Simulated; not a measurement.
## ZrGa₂Te₃: start and end of a relaxation

Recipe of this trial structure of ZrGa₂Te₃: random cell by space group and Wyckoff sites (P-3m1, No. 164). The dimensions are guesses.

start.cif

```cif
data_structure
_symmetry_space_group_name_H-M 'P 1'
_symmetry_Int_Tables_number 1
_cell_length_a 6.4717
_cell_length_b 6.4717
_cell_length_c 4.7126
_cell_angle_alpha 90.000
_cell_angle_beta 90.000
_cell_angle_gamma 120.000
_cell_volume 170.93
loop_
_atom_site_label
_atom_site_type_symbol
_atom_site_fract_x
_atom_site_fract_y
_atom_site_fract_z
_atom_site_occupancy
Zr1 Zr 0.00000 0.00000 0.00000 1
Ga1 Ga 0.33333 0.66667 0.69703 1
Ga2 Ga 0.66667 0.33333 0.30297 1
Te1 Te 0.50000 0.00000 0.50000 1
Te2 Te 0.00000 0.50000 0.50000 1
Te3 Te 0.50000 0.50000 0.50000 1
```

Computed with DFT PBE, scalar-relativistic, plane waves, PAW. Cutoff 420 eV, Gaussian smearing, Γ-centred meshes. Cell and atoms relax first on a coarse mesh and then on a finer one. In between, the cell is made exact in the group found at 0.06 Å. In metals the finer mesh still leaves noise of several meV/atom or more. The steps can't lower the symmetry of their start. Collinear spin is switched on along the way, since trial moments persisted in a coarse test.

end.cif

```cif
data_structure
_symmetry_space_group_name_H-M 'P 1'
_symmetry_Int_Tables_number 1
_cell_length_a 6.1490
_cell_length_b 6.1490
_cell_length_c 5.2075
_cell_angle_alpha 90.000
_cell_angle_beta 90.000
_cell_angle_gamma 120.000
_cell_volume 170.52
loop_
_atom_site_label
_atom_site_type_symbol
_atom_site_fract_x
_atom_site_fract_y
_atom_site_fract_z
_atom_site_occupancy
Zr1 Zr 0.00000 0.00000 0.00000 1
Ga1 Ga 0.33333 0.66667 0.00000 1
Ga2 Ga 0.66667 0.33333 0.00000 1
Te1 Te 0.50000 0.00000 0.50000 1
Te2 Te 0.00000 0.50000 0.50000 1
Te3 Te 0.50000 0.50000 0.50000 1
```

The symmetry goes from P-3m1 (No. 164) to P6/mmm (No. 191). The volume per atom stays near 28.4 Å³. The shortest distance goes from 2.09 Å (Ga–Te) to 3.07 Å (Te–Te). The energy falls by about 2.6 eV/atom (the start's value is from the coarse mesh). The end is written in a standard setting, so origin, axes and order of atoms can differ from the start's.

```
Volume per atom                          : 28.42 Å³
Density                                  : 5.97 g/cm³
Formation energy                         : +0.58 eV/atom
Gap on the 6×6×8 mesh of the 6-atom cell : 0 eV (a metal)
Net moment per atom                      : 0.21 μB
Moment by site                           : Zr 1.1 μB
```

Formation energies are uncorrected and refer to the elements' standard structures at the same level. A positive value: parting into the elements would lower its energy.

The last run used collinear spin and Gaussian smearing of 0.10 eV. These runs have no spin–orbit coupling, which can matter for Te. The reference form of Te is held partly by dispersion forces, which this level lacks. Another magnetic order may lie lower. A structure relaxed within its symmetry needn't be a true minimum. In all, the 4 runs took 22 min on 1 thread of Intel(R) Xeon(R) Processor @ 2.50GHz (Skylake/Cascade Lake), on a shared host. Another cell of ZrGa2Te3 relaxed alike but without spin, in P6/mmm, lies 0.87 eV/atom lower, so this cell isn't the stable form at this level. Site moments count only spheres around the atoms; the net moment includes the space between them.
